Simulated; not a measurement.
# LaCuSeO: forces, levels, charges and fields

Aim: for LaCuSeO, a strained cell with displaced atoms, find the forces and stress that the distortion brings, and the levels of the distorted cell. The atoms and the cell stay fixed.

Computed, not measured: unnamed code, DFT, PBE, with U_eff = 6.92 eV on Cu d, collinear spin, plane waves, PAW.

**1. The system as given**

Cell: a = 4.108 Å, b = 4.076 Å, c = 8.461 Å, α = 92.63°, β = 92.60°, γ = 93.55°. Nearest neighbours (Å): Cu1: 4 Se at 2.45 to 2.61, 1 Cu at 2.74; Cu2: 4 Se at 2.44 to 2.65, 1 Cu at 2.74; La3: 3 O at 2.22 to 2.44; La4: 4 O at 2.24 to 2.41; Se5: 4 Cu at 2.50 to 2.65; Se6: 4 Cu at 2.44 to 2.61; O7: 3 La at 2.22 to 2.39; O8: 4 La at 2.24 to 2.44.

Its coordinates follow in the input file.

Its first density is an earlier solution for the same cell, read from a checkpoint. Its moments: no atom with a moment over 0.3 μB. It was the lowest of 2 states met in 12 starts.

**2. The run**

The input, input.yaml:

```yaml
crystal:
  lattice:
    - [4.104741, -0.12797, -0.092513]
    - [-0.12797, 4.07327, -0.093283]
    - [-0.200112, -0.201779, 8.456676]
  atoms:
    - { symbol: Cu, position: [0.255643, 0.747089, 0.497627] }
    - { symbol: Cu, position: [0.754847, 0.27093, 0.491675] }
    - { symbol: La, position: [0.262331, 0.225317, 0.138579] }
    - { symbol: La, position: [0.752138, 0.763547, 0.864064] }
    - { symbol: Se, position: [0.247351, 0.256192, 0.674802] }
    - { symbol: Se, position: [0.763147, 0.740402, 0.322377] }
    - { symbol: O, position: [0.242771, 0.761037, 0.990397] }
    - { symbol: O, position: [0.735286, 0.251071, 0.996438] }
kpoints:
  mp_grid: { grid: [5, 5, 2], shift: [0.0, 0.0, 0.0] }
magnetization:
  spin_polarized: true
scf:
  occupations: { method: fermi_dirac, width: 0.143 }
  lower_state_search: "off"
  max_iter: 200
hamiltonian:
  pseudopotentials: { kind: paw }
  xc: pbe
  hubbard:
    projectors: all-electron-ortho-atomic
    sites: [{ species: Cu, l: d, u_eff: 6.92 }]
basis:
  ecutwfc: 420
  fft_grid_basis: typed
output:
  forces: true
  stress: true
  eigenvalues: true
  bader: true
  populations: true
  elf: true
  write_potential: true
  volumetric_format: npy
  dos:
    e_range: [-12, 8]
    de: 0.05
    projected: { site_lists: { Cu: [Cu], La: [La], O: [O], Se: [Se] } }
checkpoint:
  read: saved_state
```

Q: Predict the outcome of this session. Wanted: largest force; pressure; gap; Bader charges; moments.

The runs gave:

| quantity | value |
| --- | --- |
| largest force | 1.972 eV/Å on La4 |
| pressure | 6.6 GPa |
| gap (mesh) | 2.02 eV, direct |
| Bader charges | Cu +0.24, La +1.94 to +1.96, Se -0.91 to -0.90, O -1.29 to -1.28 e |
| moments | none |

The levels show a gap of 2.02 eV, direct at the points sampled. The atoms are not at rest: the largest force, 1.97 eV/Å, acts on La4. The pressure of 6.6 GPa says the cell is too small, and unequal principal stresses would change its shape. No moment forms.

Keep in mind: an input typed no starting moments.

Run time: the run behind this (8 atoms in its input) took 2.6 min on one thread (processor not recorded). The program was a development build.
